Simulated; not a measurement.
Charge transition levels of P started on an O site next to an O vacancy in α-quartz SiO2

Supercell of 71 atoms (a = 9.902 Å, b = 9.902 Å, c = 10.886 Å, α = 90.00°, β = 90.00°, γ = 120.00°), the single k point (¼, ¼, ¼) without its symmetry partners, the program with PAW and plane waves, without spin–orbit coupling. Each charge state was relaxed with PBEsol; other functionals are single points on PBEsol atoms; where several starts ran, each row takes the lowest. The valence top and gap of the host come from its small cell on a dense mesh, with the band extrema sought between the mesh points, lined up by the mean potential. Energies hold the monopole and alignment terms (assumed dielectric constant 4.5) and put the Fermi level at the host's valence top.

PBEsol (host gap 5.72 eV):

| charge | energy less that of q = +2 (eV) | moment (μB) | nearest atoms to the placed atom or the middle of the vacant sites (Å) |
| --- | --- | --- | --- |
| +2 | 0.000 | 1.0 | O 1.75, Si 2.33, Si 2.36, O 2.80 |
| +1 | 0.379 | 0 (no spin) | O 1.87, Si 2.24, Si 2.28, O 2.86 |
| 0 | 2.080 | 1.0 | Si 2.19, Si 2.20, O 2.98, O 3.00 |
| −1 | 5.593 | 0 (no spin) | Si 2.10, Si 2.14, O 3.00, O 3.03 |

Task: Where do the PBEsol transition levels lie? A level (q/q′) is [E(q′) − E(q)]/(q − q′).

Result: Among the charges computed, from the valence top: (+2/+1) at 0.38 eV; (+1/0) at 1.70 eV; (0/−1) at 3.51 eV.

Task: With a host gap of 7.67 eV, estimate where HSE06 puts the levels of the charges +2, +1, 0, −1.

Result: Among the charges computed, from the valence top: (+2/+1) at 1.55 eV; (+1/0) at 2.68 eV; (0/−1) at 4.86 eV.

HSE06 (host gap 7.67 eV):

```
charge  energy less that of q = +2 (eV)  moment (μB)  nearest atoms to the placed atom or the middle of the vacant sites (Å)
    +2                            0.000          1.0                                        O 1.75, Si 2.33, Si 2.36, O 2.80
    +1                            1.549  0 (no spin)                                        O 1.87, Si 2.24, Si 2.28, O 2.86
     0                            4.227          1.0                                        Si 2.19, Si 2.20, O 2.98, O 3.00
    −1                            9.086  0 (no spin)                                        Si 2.10, Si 2.14, O 3.00, O 3.03
```

Task: By HSE06 the formation energies against the elements at the valence top are 7.70 eV (q = +2), 9.26 eV (q = +1), 11.93 eV (q = 0), 16.79 eV (q = −1). Which of these states is stable with the Fermi level 5.75 eV above the valence top?

Result: E(q) + q·E_F gives 19.20 eV (q = +2), 15.01 eV (q = +1), 11.93 eV (q = 0), 11.04 eV (q = −1), so q = −1 (charges beyond the list could lie lower).

Semilocal functionals tend to spread a hole or an electron that a hybrid traps, and a hybrid on PBEsol atoms lacks the distortion that traps it.

Each state relaxed from few starts and may have missed a lower structure; the structure can change with the charge, also beyond the atoms listed.

Both functionals give the same order of levels, with the +1 and neutral states each stable over part of the gap, so the defect can trap either carrier. The structures suggest that phosphorus takes part directly. In the neutral state it bridges two silicon atoms at ordinary P–Si bond lengths, with no oxygen in bonding range, much like a phosphinyl radical. Removing the odd electron probably leaves an empty phosphorus p orbital, which draws in a lattice oxygen lone pair. This contact is still long at 1.87 Å in the +1 state and tightens to 1.75 Å in the +2 state, while the P–Si bonds lengthen. Adding an electron instead fills the phosphorus shell and shortens those bonds. HSE06 places every level further above the valence top, probably in large part because it lowers the oxygen 2p band edge. Phosphorus in silica normally prefers the silicon site, bound to oxygen, and without energies for that site and for the separated defects, the levels don't show that this complex would form.

Wall-clock times, where recorded: PBEsol single point (5 runs, 2 to 72 atoms), 2.1 to 27 s each on 7 to 8 threads, plus one NVIDIA GB300 GPU for 3 of the runs; PBEsol relaxation (4 runs, 71 atoms), 99 s to 8.2 min each on 7 threads; HSE06 single point (9 runs, 2 to 72 atoms), 3.9 s to 23 min each on 2 to 8 threads, plus one NVIDIA GB300 GPU for 2 of the runs. They ran on 2 to 8 threads of Arm Neoverse V2 (where recorded), plus one NVIDIA GB300 GPU for 5 of the runs. This isn't a like-for-like benchmark. Some machines were shared, so the times are rough. The program was a development build.
